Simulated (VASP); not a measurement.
Results of a VASP single-point calculation on YN (strained rocksalt)

POSCAR

```
Y  N
 1.0000000000000000
    -0.0238522044000000    2.4486764196999999    2.4486764196999999
     2.4486764196999999   -0.0238522044000000    2.4486764196999999
     2.4486764196999999    2.4486764196999999   -0.0238522044000000
 Y   N
   1   1
Cartesian
  0.0000000000000000  0.0000000000000000  0.0000000000000000
  2.4367503175000000  2.4367503175000000  2.4367503175000000
```

```json
{
 "gap between bands v and c": "0.58 eV",
 "least direct gap": "1.01 eV"
}
```

Band v is the last that the valence electrons fill when counted band by band, and c is the next. Levels in eV from the top of v:

```json
{"point": "Γ", "v−1": "-0.07", "v": "0.00", "c": "3.44", "c+1": "3.44"}
{"point": "X", "v−1": "-0.49", "v": "-0.43", "c": "0.58", "c+1": "7.17"}
{"point": "K", "v−1": "-1.67", "v": "-1.41", "c": "2.85", "c+1": "6.63"}
{"point": "L", "v−1": "-2.35", "v": "-2.35", "c": "6.14", "c+1": "6.81"}
{"point": "W", "v−1": "-1.61", "v": "-1.57", "c": "4.36", "c+1": "4.39"}
```

Problem. Which of these levels of theory gave these results?
A. r²SCAN
B. HSE06
C. LDA
D. PBEsol
E. PBE with spin–orbit coupling
F. PBE
G. PBE0

Solution. A.

The INCAR was:

```
PREC = Accurate
ISIF = 2
ENCUT = 520
LREAL = .FALSE.
NSW = 0
LWAVE = .FALSE.
LASPH = .TRUE.
METAGGA = R2SCAN
ALGO = Normal
LCHARG = .FALSE.
EDIFF = 1E-7
IBRION = -1
NBANDS = 15
ISMEAR = 0
SIGMA = 0.01
NELM = 120
```

The r2SCAN single point behind this (2 atoms in its input) took 3.3 min (wall time) on one MPI rank of Intel Xeon Platinum 8488C. Command: `mpirun -np 1 vasp_std`. The host was shared with other jobs, which can slow a run.
